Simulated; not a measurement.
A field-response calculation (clamped ions) of GaAs, 4H polytype with the program, at the level r2SCAN. Cell and atoms come from a relaxation with r2SCAN.

Input (YAML):
```yaml
crystal:
  lattice:
    - [4.0013307763, 0.0, 0.0]
    - [-2.0006653882, 3.4652541012, 0.0]
    - [0.0, 0.0, 13.1198157037]
  atoms:
    - { symbol: Ga, position: [0.0, 0.0, 0.0003620022] }
    - { symbol: Ga, position: [0.3333333333, 0.6666666667, 0.2498574624] }
    - { symbol: Ga, position: [0.0, 0.0, 0.5003620022] }
    - { symbol: Ga, position: [0.6666666667, 0.3333333333, 0.7498574624] }
    - { symbol: As, position: [0.0, 0.0, 0.187027418] }
    - { symbol: As, position: [0.3333333333, 0.6666666667, 0.4377531173] }
    - { symbol: As, position: [0.0, 0.0, 0.687027418] }
    - { symbol: As, position: [0.6666666667, 0.3333333333, 0.9377531173] }
kpoints:
  mp_grid: { grid: [6, 6, 2] }
hamiltonian:
  xc: r2scan
scf:
  occupations: { method: fixed }
dielectric: {}
```

Wall time 3.4 min on 1 × NVIDIA H100 80GB HBM3 with 2 threads of AMD EPYC 7R13 Processor (Zen 3), with other jobs on the host, load about 2.1 per core; peak host memory 12 GiB.

Q: What does the program print?

A: Main lines of the log:
```
Pseudopotential: Ga, paw, valence charge 13, recommended cutoff 500 eV (meta_gga)
Pseudopotential: As, paw, valence charge 15, recommended cutoff 500 eV (meta_gga)
Functional definition: r2SCAN
Crystal: 8 atoms, lattice volume = 181.914 Å³
Basis set: ecut = 500 eV, 4673 PW (Γ)
Bands: 68, of which v1, the nominal top of the filled ones, is band 56 counted from 1 (55 counted from 0)
Symmetry: 12 space group operations
k-points: 26 of 72 (irreducible under 2 space group operations, time reversal used)
preconditioner: auto → Resta (q_TF=auto, 2.516 Å⁻¹)  ε∞=3.3  [insulator: Δε(μ)=0.907 eV  ℏωp=23.4 eV]
SCF 1 converged in 11 iterations: F = -34622.945584 eV  dr2 = 2.12e-11
SCF 1 converged in 6 iterations: F = -34622.526594 eV  dr2 = 2.17e-8
WARN: field response: inside a basis, on 18×18×6 points, no mesh in reach settles it: take ε∞, Z* and everything formed from them with what they may err, as stated (eps_inf_uncertainty, zstar_uncertainty_e), and compare with field_mesh […]
Free energy (F): -34622.945584 eV
Fermi energy:    7.897358 eV
--- Per-component energies (eV) ---
  E_band       = -1332.780424
  E_kinetic    = 873.841466
  E_local      = -15730.913231
  E_nonlocal   = -971.287418
  E_hartree    = 7932.065405
  E_xc         = -546.103599
  E_vxc        = -575.173346
  E_paw        = -15408.515459
  E_vpaw       = -823.397330
  E_vtau       = 30.018714
  E_ewald      = -10763.590665
  E_core_change = -8.441910
--- Dielectric response (ions clamped): 3 representative field directions + reference, inside a basis on a mesh of 1944 k-points ---
  ε∞ (high-frequency dielectric tensor):
       11.291712     0.000000     0.000000
        0.000000    11.291712     0.000000
        0.000000     0.000000    11.346112
  Born effective charges Z* (e; rows j = field, columns β = displacement):
    site 0:
         2.07515    0.00000    0.00000
         0.00000    2.07515    0.00000
         0.00000    0.00000    2.14535
    site 1:
         2.09611    0.00000    0.00000
         0.00000    2.09611    0.00000
         0.00000    0.00000    2.18759
    site 2:
         2.07515    0.00000    0.00000
         0.00000    2.07515    0.00000
         0.00000    0.00000    2.14535
    site 3:
         2.09611    0.00000    0.00000
         0.00000    2.09611    0.00000
         0.00000    0.00000    2.18759
    site 4:
        -2.07015    0.00000    0.00000
         0.00000   -2.07015    0.00000
         0.00000    0.00000   -2.14716
    site 5:
        -2.10111    0.00000    0.00000
         0.00000   -2.10111    0.00000
         0.00000    0.00000   -2.18578
    site 6:
        -2.07015    0.00000    0.00000
         0.00000   -2.07015    0.00000
         0.00000    0.00000   -2.14716
    site 7:
        -2.10111    0.00000    0.00000
         0.00000   -2.10111    0.00000
         0.00000    0.00000   -2.18578
  ε∞ is read to err by 1.7e-1, Z* by 8.1e-2 e
```
Iteration counts and the last digits belong to this one run.

ε∞: 11.3 along all three axes, to this precision. Born charges, averaged over directions: Ga +2.10 to +2.13, As -2.13 to -2.10 e. The program notes that the ground state's band table doesn't vouch for all the bands that the response reads. The program warns that the response isn't settled on this k mesh.

The calculation is spin-unpolarised, and the structure need not be a phase that has been made.
